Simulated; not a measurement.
A single-point run of the program (plane waves, PAW) on a free-standing honeycomb monolayer of SnO, with the lines that name the functional removed. The cell was relaxed beforehand with r2SCAN.

```
CELL_PARAMETERS angstrom
3.30224 0.00000 0.00000
-1.65112 2.85983 0.00000
0.00000 0.00000 25.80303
ATOMIC_POSITIONS crystal
Sn 0.33333 0.66667 0.29849
O 0.66667 0.33333 0.33709
```
The sheet repeats along a and b alone.

```
scf.n_extra_bands = 4 over 10 filled bands (N_el = 20.0): the run solves 14 bands
Crystal: 2 atoms, lattice volume = 243.680 Å³
Basis set: ecut = 420 eV, 4851 PW (Γ)
Symmetry: 6 space group operations
Space group: P3m1 (ITA 156)
k-points: 7 of 36 (time reversal used)
preconditioner: auto → none  [insulator: Δε(μ)=6.713 eV  ℏωp=6.7 eV]
hybrid outer 1: dexx = +6.197e-1 eV, tail = 8.92e-3 eV
hybrid outer 2: dexx = +8.345e-4 eV, tail = 6.57e-5 eV, Δε = 6.19e-2 eV, ΔF = 4.60e-1 eV/Å
hybrid outer 3: dexx = +1.248e-5 eV, tail = 1.11e-6 eV, Δε = 5.43e-3 eV, ΔF = 2.60e-2 eV/Å
hybrid outer 4: dexx = +2.467e-7 eV, tail = 2.68e-8 eV, Δε = 6.51e-4 eV, ΔF = 4.03e-3 eV/Å
hybrid outer 5: dexx = +5.437e-9 eV, tail = 7.42e-10 eV, Δε = 6.03e-5 eV, ΔF = 4.44e-4 eV/Å
hybrid SCF converged: 5 outer / 27 inner (+5 warm-up)
Free energy (F): -6523.194143 eV
Fermi energy:    -8.447112 eV
--- Per-component energies (eV) ---
  E_band       = -559.255856
  E_kinetic    = 363.103280
  E_local      = -22881.468500
  E_nonlocal   = 6.308373
  E_hartree    = 11349.452230
  E_xc         = 0.000000
  E_vxc        = 0.000000
  E_exx        = -257.260962
  E_paw        = -4428.959293
  E_vpaw       = -231.583974
  E_ewald      = 9324.506608
  E_core_change = 1.121771
--- Forces (eV/Å), atoms counted from 1 ---
  atom   1  Sn      0.00000      0.00000      1.15005
  atom   2  O       0.00000      0.00000    -1.14999
--- 2D stress c σ (N/m, compression-positive) ---
       -0.063652       0.000000       0.000000
        0.000000      -0.063652       0.000000
        0.000000       0.000000       0.000000
  P = ½ c Tr σ = -0.0637 N/m
--- Band table (eV; the first three rows and the last of 7) ---
  k-point 0: bands = […, -37.0494, -35.6131, -18.4413, -13.7564, -13.7564, -12.0497, -0.7792, -0.1658, 0.8802, 1.0584]
  k-point 1: bands = […, -37.0567, -35.2035, -18.2187, -14.8482, -14.0217, -11.4593, -0.0021, 0.5506, 1.4471, 1.6371]
  k-point 2: bands = […, -37.0246, -34.4466, -18.4352, -15.6053, -14.5282, -10.2856, 0.8211, 1.6310, 2.3820, 3.0458]
  k-point 6: bands = […, -36.9870, -33.8468, -18.3700, -16.5832, -15.0207, -8.4471, -0.0274, 2.0252, 5.5520, 5.7285]
```

bands.tsv, columns around the gap (it counts bands from 0):
```tsv
# k_distance	band_5	band_6	band_7	band_8	band_9	band_10	band_11	band_12	band_13
# fermi_ev = -8.447112
# [0, 0, 0] at k_distance = 0.000000
# [0.5, 0, 0] at k_distance = 1.098526
# [0.3333333333, 0.3333333333, 0] at k_distance = 1.732760
# [0, 0.5, 0] at k_distance = 2.366995
# levels_relative_to = fermi_ev
0.000	-27.166	-9.994	-5.309	-5.309	-3.603	7.668	8.281	9.327	9.506
1.099	-25.618	-10.520	-6.917	-6.324	-0.842	7.210	12.425	12.649	12.946
1.733	-25.400	-9.923	-8.136	-6.574	0.000	8.420	10.472	13.999	14.176
2.367	-25.618	-10.520	-6.917	-6.324	-0.842	7.210	12.425	12.649	12.946
```
In order the rows are Γ, M, K, M.

Problem. Which functional gave these numbers?
A. r2SCAN0
B. Hartree-Fock
C. LDA
D. DDH-PBE0

Solution. B. Hartree-Fock. The exchange loop and the term E_exx show exact exchange. Hartree-Fock gives an indirect gap of 7.21 eV, from K to M; the least direct gap is 8.05 eV at M. Among hybrids the size of the gap and of E_exx follows the share and range of exact exchange. The stress of a hybrid is loosely converged here. The log narrows the family; the member has to be judged from the numbers.

Wall time 52 s on 1 × NVIDIA H100 80GB HBM3 with 2 threads of AMD EPYC 7R13 Processor (Zen 3), with other jobs on the host; peak host memory 2.5 GiB.

The cell comes from a prototype generator: it can be a known phase or a hypothetical one. Spin polarisation is off.

Spin-orbit coupling is left out, which matters wherever the heavy atoms make up the band edges.

The meshes of the hybrids are coarse, so their gaps aren't converged to the digits shown.
